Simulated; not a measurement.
Theory: DFT PBE, scalar-relativistic, plane waves, PAW. Settings: cutoff 420 eV, Γ-centred meshes spaced at most about 0.3 Å⁻¹, and about 0.25 Å⁻¹ or finer for metals (2π included), Gaussian smearing. No spin polarisation.

These are static total energies at zero pressure.

Compare these two cells of Hf2NbO2, each relaxed at this level.

A. Space group P-3m1 (No. 164), trigonal, a = 3.225 Å, c = 9.795 Å. Hf is surrounded by 3 O at 2.07 Å and 3 Nb at 3.11 Å; Nb has 6 Hf at 3.11 Å and 6 Nb at 3.22 Å; around O lie 3 Hf at 2.07 Å.

B. Space group I4/mmm (No. 139), tetragonal, a = 4.387 Å, c = 8.442 Å. Hf has 2 O at 2.11 Å, 4 Nb at 3.04 Å and 4 Hf at 3.10 Å; Nb has 4 O at 2.19 Å and 8 Hf at 3.04 Å; O is surrounded by 2 Hf at 2.11 Å and 2 Nb at 2.19 Å.

**Question.** Which is lower in energy, and by how much?

**Answer.** A is lower, by 81 meV/atom. A has space group P-3m1 (No. 164), 17.6 Å³/atom and no gap on its mesh; B has space group I4/mmm (No. 139), 16.2 Å³/atom and no gap. Counting O atoms around Hf and Nb (those within 1.25 times the shortest such distance or 1.15 times the sum of covalent radii; the shortest distance is added where it is long for a bond), A has Hf 3, Nb 6 from 3.9 Å and B has Hf 2, Nb 4. Both come from invented guesses. The lowest form computed isn't among them: it has space group I4/mmm (No. 139), 13.6 Å³/atom and lies 12 meV/atom below the best shown.

Weakly bound directions are ill-defined at this level, which has no dispersion term (P-3m1), and this can change margins and order among such cells. Spin–orbit coupling, which can matter for Hf, is left out. In P-3m1, I4/mmm an odd number of electrons in the primitive cell allows no gap without spin; a larger cell or a magnetic state could open one. A magnetic state wasn't ruled out in cells without spin, among them P-3m1, I4/mmm. Cells relaxed within their symmetry can be saddle points. Some structure types and database cells were kept out of the candidates from the start, so a known form may be missing.
